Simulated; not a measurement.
Structure optimisation: palladium, A15

The calculation used an electronic-structure code, DFT, LDA (PW92), plane waves (420 eV) with PAW, scalar-relativistic. The PAW files were generated under PBE, with cores re-solved for the functional.

k-point mesh 5×5×5, Fermi-Dirac smearing 0.1 eV, no spin polarisation. Cell and atoms relax.

Starting structure:

```yaml
crystal:
  lattice:
    - [4.9008408999, 0.0, 0.0]
    - [0.0, 4.9008408999, 0.0]
    - [0.0, 0.0, 4.9008408999]
  atoms:
    - { symbol: Pd, position: [0.0, 0.0, 0.0] }
    - { symbol: Pd, position: [0.5, 0.5, 0.5] }
    - { symbol: Pd, position: [0.25, 0.0, 0.5] }
    - { symbol: Pd, position: [0.75, 0.0, 0.5] }
    - { symbol: Pd, position: [0.5, 0.25, 0.0] }
    - { symbol: Pd, position: [0.5, 0.75, 0.0] }
    - { symbol: Pd, position: [0.0, 0.5, 0.25] }
    - { symbol: Pd, position: [0.0, 0.5, 0.75] }
hamiltonian:
  xc: lda
  pseudopotentials:
    kind: paw
    paw:
      Pd: "pseudopotentials/Pd.paw"
basis:
  ecutwfc: 420
  fft_grid_basis: typed
kpoints:
  mp_grid: { grid: [5, 5, 5], shift: [0, 0, 0] }
magnetization:
  spin_polarized: false
scf:
  occupations: { method: fermi_dirac, width: 0.1 }
relax:
  max_steps: 60
  f_tol: 0.01
  cell: {}
```

Task: The pressure at the start is -2.1 GPa. By how much does the volume change?

Result: From 14.71 to 14.56 Å³ per atom, -1.0 %. The final cell has a = 4.884 Å.

Task: How much energy does the relaxation gain?

Result: 1.0 meV per atom.

Time and hardware: the run behind this (8 atoms in its input) took 17 s of wall time on 2 threads (processor not recorded). The program was a development build.
